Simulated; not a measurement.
Level of theory: DFT PBE, scalar-relativistic, plane waves, PAW. All cells share a 420 eV cutoff and Γ-centred k meshes spaced at most about 0.3 Å⁻¹ (2π included). No spin polarisation.

All energies are static (0 K, no zero-point motion).

Two relaxed structures of Si₅GeC₆:

1.

```
CELL_PARAMETERS angstrom
3.11780 0.00000 0.00000
-1.55890 2.70010 0.00000
0.00000 0.00000 15.36523
ATOMIC_POSITIONS crystal
Si 0.66667 0.33333 0.00528
Si 0.66667 0.33333 0.33508
Si 0.66667 0.33333 0.66459
Si 0.00000 0.00000 0.17021
Si 0.00000 0.00000 0.49995
Ge 0.00000 0.00000 0.83449
C 0.66667 0.33333 0.12952
C 0.66667 0.33333 0.45924
C 0.66667 0.33333 0.78789
C 0.00000 0.00000 0.29437
C 0.00000 0.00000 0.62409
C 0.00000 0.00000 0.96528
```

2.

```
CELL_PARAMETERS angstrom
3.12381 0.00000 0.00000
-1.56190 2.70530 0.00000
0.00000 0.00000 15.30936
ATOMIC_POSITIONS crystal
Si 0.00000 0.00000 0.87345
Si 0.33333 0.66667 0.70854
Si 0.66667 0.33333 0.54364
Si 0.00000 0.00000 0.37868
Si 0.66667 0.33333 0.03819
Ge 0.33333 0.66667 0.20770
C 0.00000 0.00000 0.99743
C 0.33333 0.66667 0.83251
C 0.66667 0.33333 0.66761
C 0.00000 0.00000 0.50270
C 0.33333 0.66667 0.33850
C 0.66667 0.33333 0.16105
```

Task: Which form is favoured at zero pressure, and by what margin per atom?

Result: Cell 2 is lower, by 3 meV/atom. Cell 1 has Si and Ge ordered on wurtzite sites, space group P3m1 (No. 156), 10.8 Å³/atom and a gap of 2.16 eV on its mesh; cell 2 has Si and Ge ordered on zinc blende sites, space group P3m1 (No. 156), 10.8 Å³/atom and a gap of 1.19 eV. Counting C atoms around Ge and Si (those within 1.25 times the shortest such distance or 1.15 times the sum of covalent radii, 1.27 where that leaves under three), cell 1 and cell 2 both have Si 4, Ge 4. Both come from invented guesses. Shaken at random and relaxed again, cell 1 came back. Checks on cell 2: no imaginary mode at Γ (other wave vectors untested).

Kohn–Sham gaps at this level usually fall short of measured ones. Cells without such a test can be saddle points.
